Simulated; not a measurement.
An input:

```yaml
crystal:
  lattice:
    - [0.0, 3.6364295308, 3.6364295308]
    - [3.6364295308, 0.0, 3.6364295308]
    - [3.6364295308, 3.6364295308, 0.0]
  atoms:
    - { symbol: Cs, position: [0.0, 0.0, 0.0] }
hamiltonian:
  xc: lda
  pseudopotentials:
    kind: paw_fr
    paw:
      Cs: "pseudopotentials/Cs.paw"
basis:
  ecutwfc: 420
  fft_grid_basis: typed
kpoints:
  mp_grid: { grid: [8, 8, 8], shift: [0, 0, 0] }
magnetization:
  noncollinear: true
  spin_orbit: true
scf:
  occupations: { method: fermi_dirac, width: 0.1 }
```

Terminal output

```
Warning: the record states the generating functional pbe (its physics header spells it `PBE`), which answers neither for hamiltonian.xc's functional nor for the lda family's — results may be inconsistent (PPs are generated against a specific XC)
Engine: dft, aarch64-unknown-linux-gnu
Pseudopotentials: kind: paw_fr
Pseudopotential: Cs, paw_fr, valence charge 9, recommended cutoff 420 eV (normal) 
Functional definition: SPW92
  exchange = slater_x
  correlation = pw_c
non-collinear run that drives no moment, with spin-orbit: no starting moment large enough to seed its density (crystal.atoms[].spin), no starting occupations that ask for one, no magnetisation constraint and no magnetic field, so the semilocal B_xc is pinned to zero
Crystal: 1 atoms, lattice volume = 96.174 Å³
Basis set: ecut = 420 eV, 1893 PW (Γ)
Bands: 18, of which v1, the nominal top of the filled ones, is band 9 counted from 1 (8 counted from 0)
Symmetry: 48 space group operations + 48 with time reversal
Magnetic group: BNS 225.117 (UNI 1619), of the structure as read, at distance tolerance 4.6e-5 Å
k-points: 29 of 512
Projection manifold: j_resolved (fully-relativistic pseudo-atomic orbitals)
Non-local potential: Cs, projectors of the file, l = 0: 3, l = 1: 4, l = 2: 4, l = 3: 4
PAW form: soft (Blöchl's): semilocal exchange-correlation on the pseudo side does not see the compensation charge
PAW frozen core: Cs, regenerated for the run's functional, and the local potential with it (the file was generated under x = pbe(κ = 0.804, μ = 0.2195149727645171), c = pbe(β = 0.06672455060314922))
PAW one-centre angular grid: Cs, 194 points (default); XC on 64 Gauss nodes
Initial density: superposition of atomic densities (chi_scale 0.1, normalization cell)
Initial wavefunctions: pseudopotential atomic-orbital guess
Functional: x = slater, c = lda
SCF iter   1: F=—  HF=-5508.995019 eV  |F-HF|=—  |Δ(HF+E_count)|=         —  Δρ=2.82e-3  dr2=1.87e-2  dr2_m=0.00e0 (ungated)  ethr=3.10e-3  |M|=0.00e0 ∫|m|=0.00e0 μB  |m|>n=0.0e0 m-floor=0.0e0 τ_xc=0.0e0  β_m=0.30  ⟨swp⟩=7.3  Hψ=1705  notcnv=0
spin=Noncollinear: Kerker preconditioning applied to the charge; magnetization (m_x, m_y, m_z) channels mix plain (no charge-response kernel on spin).
SCF iter   2: F=—  HF=-5508.992212 eV  |F-HF|=—  |Δ(HF+E_count)|=   2.81e-3  Δρ=2.24e-3  dr2=1.24e-2  dr2_m=0.00e0 (ungated)  ethr=2.08e-4  |M|=0.00e0 ∫|m|=0.00e0 μB  |m|>n=0.0e0 m-floor=0.0e0 τ_xc=0.0e0  β_m=0.53  ⟨swp⟩=1.0  Hψ=377  notcnv=0
SCF iter   3: F=—  HF=-5508.986969 eV  |F-HF|=—  |Δ(HF+E_count)|=   5.24e-3  Δρ=5.94e-4  dr2=1.09e-3  dr2_m=0.00e0 (ungated)  ethr=1.38e-4  |M|=0.00e0 ∫|m|=0.00e0 μB  |m|>n=0.0e0 m-floor=0.0e0 τ_xc=0.0e0  β_m=0.74  ⟨swp⟩=2.0  Hψ=365  notcnv=0
SCF iter   4: F=—  HF=-5508.986760 eV  |F-HF|=—  |Δ(HF+E_count)|=   2.08e-4  Δρ=1.97e-4  dr2=4.12e-5  dr2_m=0.00e0 (ungated)  ethr=1.21e-5  |M|=0.00e0 ∫|m|=0.00e0 μB  |m|>n=0.0e0 m-floor=0.0e0 τ_xc=0.0e0  β_m=0.85  ⟨swp⟩=2.8  Hψ=417  notcnv=0
SCF iter   5: F=—  HF=-5508.986774 eV  |F-HF|=—  |Δ(HF+E_count)|=   1.34e-5  Δρ=5.81e-5  dr2=3.04e-6  dr2_m=0.00e0 (ungated)  ethr=4.58e-7  |M|=0.00e0 ∫|m|=0.00e0 μB  |m|>n=0.0e0 m-floor=0.0e0 τ_xc=0.0e0  β_m=0.92  ⟨swp⟩=1.7  Hψ=291  notcnv=0
SCF iter   6: F=—  HF=-5508.986776 eV  |F-HF|=—  |Δ(HF+E_count)|=   2.20e-6  Δρ=1.11e-5  dr2=3.43e-7  dr2_m=0.00e0 (ungated)  ethr=3.38e-8  |M|=0.00e0 ∫|m|=0.00e0 μB  |m|>n=0.0e0 m-floor=0.0e0 τ_xc=0.0e0  β_m=0.96  ⟨swp⟩=2.6  Hψ=409  notcnv=0
SCF iter   7: F=-5508.986776 eV  HF=-5508.986776 eV  |F-HF|=1.17e-8  |Δ(HF+E_count)|=   1.88e-7  Δρ=3.46e-6  dr2=2.19e-8  dr2_m=0.00e0 (ungated)  ethr=1.11e-9  |M|=0.00e0 ∫|m|=0.00e0 μB  |m|>n=0.0e0 m-floor=0.0e0 τ_xc=0.0e0  ⟨swp⟩=2.0  Hψ=509  notcnv=0
SCF 1 converged in 7 iterations: F = -5508.986776 eV  dr2 = 2.19e-8
SCF converged after 7 iterations
Magnetization: |M| = 0.0000 μB,  M = (+0.0000, +0.0000, +0.0000) μB
Absolute magnetization: 0.0000 μB (∫|m|)
  site 0: m = (+0.0000, +0.0000, +0.0000) μB, |m| = 0.0000 μB  (R = 2.12 Å)
Free energy (F): -5508.986776 eV
Harris-Foulkes:  -5508.986776 eV  (|F-HF|=1.17e-8)
Internal energy: -5508.941835 eV  (E = F + TS)
E sigma→0 (E₀):  -5508.964306 eV
Entropy (-TS):   -0.044941 eV (-44.941 meV/atom)
Fermi energy:    2.798756 eV
--- Per-component energies (eV) ---
  E_band       = -86.244257
  E_kinetic    = 141.491900
  E_local      = -362.599741  (includes V_loc(G=0)·N_el)
  E_nonlocal   = 32.672051
  E_hartree    = 125.289481
  E_xc         = -171.413176
  E_vxc        = -124.785010  (∫ρ·V_xc dr)
  E_paw        = -4907.009578  (= ΣΔE_a)
  E_vpaw       = -23.601088  (= ΣTr[D̂ρ^β])
  E_aug_tail   = -0.000001  (compensation charges beyond the density's cutoff)
  E_ewald      = -367.644376
  E_core_change = 0.271606  (= ΣΔE_core)
  E_smearing   = -0.044941  (= −TS)
  E_closure    = 0.000000  (closes the sum)
  Σ components = -5508.986776   (vs F -5508.986776, Δ=0.00e0)
```

The run behind this took 2.7 s on 2 threads (processor not recorded). The program was a development build.
